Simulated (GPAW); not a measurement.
## TiP in GPAW: convergence with k mesh

Input of the first run (k mesh 2 × 2 × 2); the others differ in this setting and in those tied to it:

Contents of run.py:

```python
from ase.dft.bandgap import bandgap
from ase.io import read, write
from ase.units import GPa
from gpaw import GPAW, PW, setup_paths

setup_paths.insert(0, '.')

atoms = read('POSCAR')

calc = GPAW(mode=PW(600),
            xc='PBEsol',
            kpts={'size': (2, 2, 2), 'gamma': True},
            occupations={'name': 'fermi-dirac', 'width': 0.05},
            nbands=19,
            convergence={'density': 1e-05, 'energy': 1e-05},
            maxiter=100,
            txt='gpaw.txt')
atoms.calc = calc
energy = atoms.get_potential_energy()
forces = atoms.get_forces()
stress = atoms.get_stress()
calc.write('gs.gpw')
write('result.traj', atoms)
print(f'Energy: {energy:.6f} eV')
print('Forces (eV/A):')
print(forces.round(4))
print('Stress (GPa):', (stress / GPa).round(3))
print('Fermi level:', round(calc.get_fermi_level(), 4), 'eV')
print(f'Gap: {bandgap(calc)[0]:.4f} eV, direct: {bandgap(calc, direct=True)[0]:.4f} eV')
```

POSCAR

```
TiP
1.0
    0.0000000000      2.7753000000      2.7753000000
    2.7753000000      0.0000000000      2.7753000000
    2.7753000000      2.7753000000      0.0000000000
Ti P
1 1
Direct
    0.5000000000      0.5000000000      0.5000000000
    0.2500000000      0.2500000000      0.2500000000
```

Potentials or basis: PAW data sets generated in the run's folder for this functional, pw.

Command:

```sh
$ gpaw-setup -f PBEsol P Ti
$ OMP_NUM_THREADS=1 python run.py
```

The cell was built by a generator and needn't be a form met in nature.

Hardware: 1 thread of Arm Neoverse V2 (shared host).

The values tried are 2 × 2 × 2, 3 × 3 × 3, 4 × 4 × 4, 5 × 5 × 5, 6 × 6 × 6, 8 × 8 × 8, 9 × 9 × 9, 11 × 11 × 11, loosest first. From which on does the pressure stay within 0.1 GPa of the tightest run that finished?

From 5 × 5 × 5 on.

| k mesh | energy less the tightest run, at zero smearing (meV/atom) | pressure (GPa) | SCF cycles | CPU time (s) | peak memory (GiB) |
| --- | --- | --- | --- | --- | --- |
| 2 × 2 × 2 | 132.84 | -2.39 | 10 | 4.7 | 0.14 |
| 3 × 3 × 3 | -28.29 | -2.95 | 10 | 5.2 | 0.14 |
| 4 × 4 × 4 | 10.27 | -2.88 | 10 | 7 | 0.15 |
| 5 × 5 × 5 | 3.25 | -3.08 | 10 | 8 | 0.15 |
| 6 × 6 × 6 | -0.64 | -2.98 | 10 | 11 | 0.15 |
| 8 × 8 × 8 | 1.29 | -2.98 | 10 | 17 | 0.16 |
| 9 × 9 × 9 | -0.98 | -3.03 | 10 | 20 | 0.16 |
| 11 × 11 × 11 | 0.00 | -3.00 | 10 | 30 | 0.18 |

Against the tightest run, the energy stays within 1 meV/atom from 9 × 9 × 9 on. Meshes of other sizes hit other points, so gaps and Fermi surfaces needn't settle smoothly. The tightest run that finished is the yardstick and may itself not be fully converged.
